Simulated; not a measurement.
An input:

```yaml
crystal:
  lattice:
    - [-1.6434070033, 1.6434070033, 1.6434070033]
    - [1.6434070033, -1.6434070033, 1.6434070033]
    - [1.6434070033, 1.6434070033, -1.6434070033]
  atoms:
    - { symbol: Pt, position: [0.0, 0.0, 0.0] }
hamiltonian:
  xc: pbe
  pseudopotentials:
    kind: paw
    paw:
      Pt: "pseudopotentials/Pt.paw"
basis:
  ecutwfc: 420
  fft_grid_basis: typed
kpoints:
  mp_grid: { grid: [16, 16, 16], shift: [0, 0, 0] }
magnetization:
  spin_polarized: false
scf:
  occupations: { method: fermi_dirac, width: 0.1 }
  lower_state_search: "off"
output:
  stress: true
```

Terminal output

```
Engine: dft, x86_64-unknown-linux-gnu
Pseudopotentials: kind: paw
Pseudopotential: Pt, paw, valence charge 18, recommended cutoff 420 eV (normal) 
Functional definition: PBE
  parameter kappa = 0.804
  parameter beta = 0.06672455060314922
  exchange = pbe_x(kappa = kappa, mu = beta*pi^2/3)
  correlation = pbe_c(beta = beta)
Crystal: 1 atoms, lattice volume = 17.754 Å³
Basis set: ecut = 420 eV, 369 PW (Γ)
Bands: 13, of which v1, the nominal top of the filled ones, is band 9 counted from 1 (8 counted from 0)
Symmetry: 48 space group operations
Space group: Im-3m (ITA 229), of the structure as read, at distance tolerance 2.6e-5 Å
k-points: 145 of 4096
Non-local potential: Pt, projectors of the file, l = 0: 3, l = 1: 2, l = 2: 2, l = 3: 1
PAW form: soft (Blöchl's): semilocal exchange-correlation on the pseudo side does not see the compensation charge
PAW one-centre angular grid: Pt, 590 points (default); XC on 64 Gauss nodes
Initial density: superposition of atomic densities (neutral atoms: chi_scale 0, normalization atom), corrected by the library's trained network
Initial wavefunctions: pseudopotential atomic-orbital guess
Functional: x = pbe(κ = 0.804, μ = 0.2195149727645171), c = pbe(β = 0.06672455060314922)
SCF iter   1: F=—  HF=-12522.798277 eV  |F-HF|=—  |Δ(HF+E_count)|=         —  Δρ=2.93e-3  dr2=6.23e-4  ethr=1.77e-3  ⟨swp⟩=4.9  Hψ=9829  notcnv=0
SCF iter   2: F=—  HF=-12522.798737 eV  |F-HF|=—  |Δ(HF+E_count)|=   4.60e-4  Δρ=1.62e-3  dr2=1.42e-4  ethr=3.46e-6  ⟨swp⟩=1.9  Hψ=3699  notcnv=0
SCF iter   3: F=—  HF=-12522.798853 eV  |F-HF|=—  |Δ(HF+E_count)|=   1.16e-4  Δρ=3.30e-4  dr2=5.88e-6  ethr=7.90e-7  ⟨swp⟩=2.0  Hψ=2574  notcnv=0
SCF iter   4: F=—  HF=-12522.798853 eV  |F-HF|=—  |Δ(HF+E_count)|=   2.72e-7  Δρ=4.05e-5  dr2=1.32e-7  ethr=3.26e-8  ⟨swp⟩=2.1  Hψ=2584  notcnv=0
iter 5 did not close the SCF: its close was put off for the readings that it lacked (scf_convergence_deferred on its scf_iter line)
SCF iter   5: F=-12522.798853 eV  HF=-12522.798853 eV  |F-HF|=1.46e-11  |Δ(HF+E_count)|=   4.32e-8  Δρ=8.37e-6  dr2=6.41e-9  ethr=7.34e-10  ⟨swp⟩=2.1  Hψ=2764  notcnv=0
SCF iter   6: F=-12522.798853 eV  HF=-12522.798853 eV  |F-HF|=6.00e-11  |Δ(HF+E_count)|=   1.98e-9  Δρ=1.20e-6  dr2=1.37e-10  ethr=3.56e-11  ⟨swp⟩=2.0  Hψ=6063  notcnv=0
SCF 1 converged in 6 iterations: F = -12522.798853 eV  dr2 = 1.37e-10
SCF converged after 6 iterations
Free energy (F): -12522.798853 eV
Harris-Foulkes:  -12522.798853 eV  (|F-HF|=6.00e-11)
Internal energy: -12522.752823 eV  (E = F + TS)
E sigma→0 (E₀):  -12522.775838 eV
Entropy (-TS):   -0.046030 eV (-46.030 meV/atom)
Fermi energy:    18.621538 eV
--- Per-component energies (eV) ---
  E_band       = -198.711526
  E_kinetic    = 633.960179
  E_local      = -1676.244916  (includes V_loc(G=0)·N_el)
  E_nonlocal   = 200.326244
  E_hartree    = 615.912949
  E_xc         = -259.989093
  E_vxc        = -300.387378  (∫ρ·V_xc dr)
  E_paw        = -9453.854022  (= ΣΔE_a)
  E_vpaw       = -288.192040  (= ΣTr[D̂ρ^β])
  E_aug_tail   = 0.000204  (compensation charges beyond the density's cutoff)
  E_ewald      = -2582.864368
  E_smearing   = -0.046030  (= −TS)
  E_closure    = 0.000000  (closes the sum)
  Σ components = -12522.798853   (vs F -12522.798853, Δ=0.00e0)
--- Stress (GPa, compression-positive) ---
      -19.618216       0.000000       0.000000
        0.000000     -19.618216       0.000000
        0.000000       0.000000     -19.618216
  P = ⅓ Tr σ = -19.6182 GPa (-196.182 kbar)
```

Launched by

```sh
dft run input.yaml --threads 1 --pin off --max-ram 3584MiB --backend cpu --events-out ev --progress --plain --runs-dir out
```

On 1 thread of Intel(R) Xeon(R) Platinum 8259CL CPU @ 2.50GHz (Skylake/Cascade Lake) (shared host) this took about 2.8 s of wall time and 2.4 s of CPU time.
